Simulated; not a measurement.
SnI₂ (fluorite) under strain

Fluorite SnI₂, relaxed with r2SCAN in a plane-wave code. Space group Fm-3m (No. 225), cubic; a = 7.829 Å in the conventional setting, 39.99 Å³ an atom. Sn is surrounded by 8 I at 3.39 Å; I is surrounded by 4 Sn at 3.39 Å.

The axes x, y and z are those of this cell:
```yaml
crystal:
  lattice:
    - [0.00000, 3.91440, 3.91440]
    - [3.91440, 0.00000, 3.91440]
    - [3.91440, 3.91440, 0.00000]
  atoms:
    - { symbol: Sn, position: [0.00000, 0.00000, 0.00000] }
    - { symbol: I, position: [0.25000, 0.25000, 0.25000] }
    - { symbol: I, position: [0.75000, 0.75000, 0.75000] }
```

Unstrained: With PBE the valence top lies at X and the conduction bottom at Γ–X (0.47 of the way from Γ), 1.445 eV higher; the smallest vertical gap, at X, is 1.727 eV. r2SCAN gives an indirect gap of 1.754 eV, from X to Γ–X (0.47 of the way from Γ); the least direct gap is 2.121 eV at X. The HSE06 gap is indirect, 2.129 eV (X to Γ–X (0.47 of the way from Γ)), below the direct gap of 2.473 eV at X. Meshes: PBE 6×6×6, r2SCAN 6×6×6, HSE06 4×4×4. Strains are changes of length per length. After each strain the atoms were relaxed again with r2SCAN within the symmetry that the strain leaves, so tilts or polar shifts that break it weren't tested; points keep the names that they have in the unstrained zone. Note: simulated data, non-magnetic, for a generated structure that need not be the stable one.

Changes of the least gap in eV (an overlap counts as a negative gap):
```json
{"strain": "uniaxial +2.48 % along x", "volume change (%)": "+2.5", "space group": "I4/mmm", "PBE": "-0.066", "r2SCAN": "-0.071", "HSE06": "–", "energy rise, r2SCAN (meV/atom)": "4.5"}
```

Uniaxial +2.48 % along x, other directions held. r2SCAN: the gap goes from 1.754 to 1.683 eV (-0.071 eV); the edges go from X → Γ–X (0.47) to X → Γ–X (0.49). Stress change with r2SCAN, compression positive: xx -1.41, yy -0.26, zz -0.26 GPa.

No spin-orbit coupling is included; it can move band edges with weight on the heavy atoms by tenths of an eV.

Where an edge lies off the special points, it is a point of the mesh or the k point where a search put PBE's edge or least direct gap, reused for the other functionals, whose own edges may lie a little apart.

The meshes of the hybrids are coarse, so their gaps aren't converged to the digits shown.

Wall time of the runs with 3 atoms in the input: PBE single point (2 runs), 1.3 to 12 s each; r2SCAN single point (2 runs), 3.3 to 25 s each; HSE06 single point, 45 s. They ran on 4 threads of Arm Neoverse V1 (where recorded). Launch command of the longest: `dft run input.yaml --threads 4 --pin off --max-ram 4608MiB --backend cpu --events-out ev --progress --plain --runs-dir out`. The times give a sense of scale, and aren't a controlled comparison. Some hosts were shared, so the times are rough. The program was a development build.
